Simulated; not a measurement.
# Gd2ZrN3: from a guess to a relaxed structure

Theory: DFT PBE, scalar-relativistic, plane waves, PAW. Cutoff 420 eV, Gaussian smearing, Γ-centred meshes. Cell and atoms relax first on a coarse mesh, the cell is then made exact in the group found at 0.06 to 0.08 Å, and last on a converged mesh; the steps can't lower the symmetry of their start. Collinear spin, starting moments Gd 7.0 (×4) μB.

The guess for Gd2ZrN3 was proposed by analogy with related compounds (P4/nmm, No. 129). Its size is a guess.

```
Gd Zr N
1.0
     3.58500    0.00000    0.00000
     0.00000    3.58500    0.00000
     0.00000    0.00000   15.21000
Gd Zr N
4 2 6
Cartesian
  0.0000 1.7925 3.8025
  0.0000 1.7925 8.8720
  1.7925 0.0000 6.3380
  1.7925 0.0000 11.4075
  1.7925 0.0000 1.2670
  0.0000 1.7925 13.9430
  1.7925 0.0000 3.8025
  0.0000 1.7925 6.3380
  1.7925 0.0000 8.8720
  1.7925 0.0000 13.9430
  0.0000 1.7925 1.2670
  0.0000 1.7925 11.4075
```

Energies over the elements count from the elements' standard structures at the same level (N₂ as a molecule), with no fitted energy shifts.

Question: What does it relax into?

Answer: The symmetry stays P4/nmm (No. 129). The volume per atom shrinks by 12.5 %, from 16.3 to 14.3 Å³. The shortest distance goes from 2.53 Å (Gd–N and Zr–N) to 2.24 Å (Zr–N). Conventional cell: a = 3.428 Å, c = 14.563 Å. Gd on its first site is surrounded by 6 N at 2.43–2.49 Å and 4 Zr at 3.39 Å; Gd on its second site is surrounded by 6 N at 2.42–2.63 Å; around Zr lie 2 N at 2.24–2.25 Å, 4 N at 2.42 Å, 8 Zr at 3.36–3.43 Å and 4 Gd at 3.39 Å; around N on its first site lie 1 Zr at 2.24 Å, 4 Gd at 2.43 Å and 1 Gd at 2.63 Å; N on its second site has 6 Gd at 2.42–2.50 Å; 1 more site not described.

```yaml
crystal:
  lattice:
    - [3.42768, 0.00000, 0.00000]
    - [0.00000, 3.42768, 0.00000]
    - [0.00000, 0.00000, 14.56266]
  atoms:
    - { symbol: Gd, position: [0.00000, 0.50000, 0.24200] }
    - { symbol: Gd, position: [0.00000, 0.50000, 0.58531] }
    - { symbol: Gd, position: [0.50000, 0.00000, 0.41469] }
    - { symbol: Gd, position: [0.50000, 0.00000, 0.75800] }
    - { symbol: Zr, position: [0.50000, 0.00000, 0.07968] }
    - { symbol: Zr, position: [0.00000, 0.50000, 0.92032] }
    - { symbol: N, position: [0.50000, 0.00000, 0.23381] }
    - { symbol: N, position: [0.00000, 0.50000, 0.41331] }
    - { symbol: N, position: [0.50000, 0.00000, 0.58669] }
    - { symbol: N, position: [0.50000, 0.00000, 0.92496] }
    - { symbol: N, position: [0.00000, 0.50000, 0.07504] }
    - { symbol: N, position: [0.00000, 0.50000, 0.76619] }
```

Question: How does it come out in energy, and is it a metal?

Answer: The formation energy is −1.59 eV/atom. The gap on the 10×10×2 mesh of the 12-atom cell is 0 eV (a metal). The net moment per atom is 2.33 μB. The moment by site is Gd 6.8 (×4) μB.

The last run used collinear spin and Gaussian smearing of 0.10 eV. The 4f shell of Gd is treated without a Hubbard U, which places its levels poorly. Another magnetic order may lie lower. A structure relaxed within its symmetry needn't be a true minimum. Another cell of the same search, in P-3m1, lies 46 meV/atom lower, so this cell isn't the stable form at this level. Site moments count only spheres around the atoms; the net moment includes the space between them.

Time and hardware: 3 of the runs behind this (PBE cell relaxation; inputs of 6 to 12 atoms) took 25 s to 4.7 min of wall time each, on one thread of AMD EPYC 9R45 (Zen 5). Launch command: `dft run input.yaml --threads 1 --pin off --max-ram 2560MiB --backend cpu --events-out ev --progress --plain --runs-dir out`. The hosts were shared, and the program was a development build.
